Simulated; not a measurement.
**CsBr: levels along high-symmetry lines**

```
CELL_PARAMETERS angstrom
0.00000 3.69216 3.69216
3.69216 0.00000 3.69216
3.69216 3.69216 0.00000
ATOMIC_POSITIONS crystal
Cs 0.00000 0.00000 0.00000
Br 0.50000 0.50000 0.50000
```

Atom numbers follow the list: Cs1, Br2.

The cell was built from the rocksalt type and relaxed in the same program, and has space group Fm-3m; it needn't be a known or the stable phase.

All numbers below come from an electronic-structure code, DFT, PBE, all-electron LAPW, Dirac equation with spin-orbit coupling.

Sampling and basis: a Γ-centred 10×10×10 k mesh, Fermi–Dirac smearing of 0.03 eV, basis error target 1 meV/atom, no spin polarisation.

Points in fractions of the reciprocal vectors of this cell: Γ (0, 0, 0), X (0.5, 0, 0.5), U (0.625, 0.25, 0.625), K (0.375, 0.375, 0.75), L (0.5, 0.5, 0.5), W (0.5, 0.25, 0.75). The path joins them by straight lines in the order Γ–X–U–K–Γ–L–W–X; legs that retrace an earlier one aren't tabulated. Energies are in eV from the top of the valence band.

Q: Metal or insulator at this level of theory?

A: An insulator or semiconductor: gap 4.12 eV, direct at Γ.

Q: Tabulate bands 44 to 51, counted from the lowest band of the run, along the path.

A: 
| k (1/Å) | point | band 44 | band 45 | band 46 | band 47 | band 48 | band 49 | band 50 | band 51 |
| --- | --- | --- | --- | --- | --- | --- | --- | --- | --- |
| 0.00 | Γ | -0.50 | 0.00 | 0.00 | 0.00 | 0.00 | 4.12 | 4.12 | 6.28 |
| 0.17 |  | -0.56 | -0.11 | -0.11 | -0.01 | -0.01 | 4.37 | 4.37 | 6.09 |
| 0.34 |  | -0.68 | -0.23 | -0.23 | -0.02 | -0.02 | 4.92 | 4.92 | 5.68 |
| 0.51 |  | -0.67 | -0.27 | -0.27 | -0.03 | -0.03 | 5.29 | 5.29 | 5.53 |
| 0.68 |  | -0.55 | -0.23 | -0.23 | -0.02 | -0.02 | 5.04 | 5.04 | 6.12 |
| 0.85 | X | -0.49 | -0.18 | -0.18 | -0.02 | -0.02 | 4.95 | 4.95 | 6.42 |
| 0.91 |  | -0.50 | -0.19 | -0.19 | -0.03 | -0.03 | 4.98 | 4.98 | 6.45 |
| 0.97 |  | -0.52 | -0.19 | -0.19 | -0.06 | -0.06 | 5.06 | 5.06 | 6.56 |
| 1.03 |  | -0.55 | -0.20 | -0.20 | -0.11 | -0.11 | 5.20 | 5.20 | 6.73 |
| 1.09 |  | -0.59 | -0.22 | -0.22 | -0.16 | -0.16 | 5.37 | 5.37 | 6.94 |
| 1.15 | U | -0.64 | -0.25 | -0.25 | -0.19 | -0.19 | 5.59 | 5.59 | 7.14 |
| 1.26 |  | -0.67 | -0.27 | -0.27 | -0.20 | -0.20 | 5.77 | 5.77 | 6.87 |
| 1.36 |  | -0.70 | -0.28 | -0.28 | -0.20 | -0.20 | 6.07 | 6.07 | 6.45 |
| 1.46 |  | -0.70 | -0.28 | -0.28 | -0.20 | -0.20 | 6.07 | 6.07 | 6.45 |
| 1.57 |  | -0.67 | -0.27 | -0.27 | -0.20 | -0.20 | 5.77 | 5.77 | 6.87 |
| 1.67 | K | -0.64 | -0.25 | -0.25 | -0.19 | -0.19 | 5.59 | 5.59 | 7.14 |
| 1.85 |  | -0.78 | -0.38 | -0.38 | -0.20 | -0.20 | 6.21 | 6.21 | 6.55 |
| 2.03 |  | -0.81 | -0.41 | -0.41 | -0.16 | -0.16 | 5.91 | 5.91 | 6.18 |
| 2.21 |  | -0.71 | -0.30 | -0.30 | -0.10 | -0.10 | 5.13 | 5.13 | 6.08 |
| 2.39 |  | -0.56 | -0.11 | -0.11 | -0.03 | -0.03 | 4.42 | 4.42 | 6.19 |
| 2.58 | Γ | -0.50 | 0.00 | 0.00 | 0.00 | 0.00 | 4.12 | 4.12 | 6.28 |
| 2.72 |  | -0.54 | -0.07 | -0.07 | -0.04 | -0.04 | 4.32 | 4.32 | 6.25 |
| 2.87 |  | -0.65 | -0.22 | -0.22 | -0.12 | -0.12 | 4.88 | 4.88 | 6.20 |
| 3.02 |  | -0.79 | -0.37 | -0.37 | -0.23 | -0.23 | 5.62 | 5.62 | 6.26 |
| 3.16 |  | -0.90 | -0.47 | -0.47 | -0.31 | -0.31 | 6.30 | 6.30 | 6.43 |
| 3.31 | L | -0.94 | -0.51 | -0.51 | -0.34 | -0.34 | 6.48 | 6.48 | 6.64 |
| 3.43 |  | -0.91 | -0.49 | -0.49 | -0.32 | -0.32 | 6.47 | 6.47 | 6.59 |
| 3.55 |  | -0.83 | -0.43 | -0.43 | -0.29 | -0.29 | 6.41 | 6.41 | 6.46 |
| 3.67 |  | -0.75 | -0.34 | -0.34 | -0.23 | -0.23 | 6.32 | 6.32 | 6.33 |
| 3.79 |  | -0.69 | -0.27 | -0.27 | -0.19 | -0.19 | 6.23 | 6.23 | 6.24 |
| 3.91 | W | -0.67 | -0.24 | -0.24 | -0.17 | -0.17 | 6.19 | 6.19 | 6.21 |
| 4.00 |  | -0.65 | -0.23 | -0.23 | -0.16 | -0.16 | 5.78 | 5.78 | 6.67 |
| 4.08 |  | -0.60 | -0.22 | -0.22 | -0.13 | -0.13 | 5.43 | 5.43 | 6.89 |
| 4.17 |  | -0.54 | -0.20 | -0.20 | -0.09 | -0.09 | 5.17 | 5.17 | 6.67 |
| 4.25 |  | -0.50 | -0.19 | -0.19 | -0.04 | -0.04 | 5.01 | 5.01 | 6.49 |
| 4.34 | X | -0.49 | -0.18 | -0.18 | -0.02 | -0.02 | 4.95 | 4.95 | 6.42 |

Kohn–Sham gaps of semilocal functionals usually fall short of measured ones.

Timing: the run behind this (2 atoms in its input) needed 2.2 min (wall time) on one thread (processor not recorded). The command was `dft run input.yaml --threads 1 --pin off --max-ram 2048MiB --backend cpu --events-out ev --progress --plain --runs-dir out`. The program was a development build.
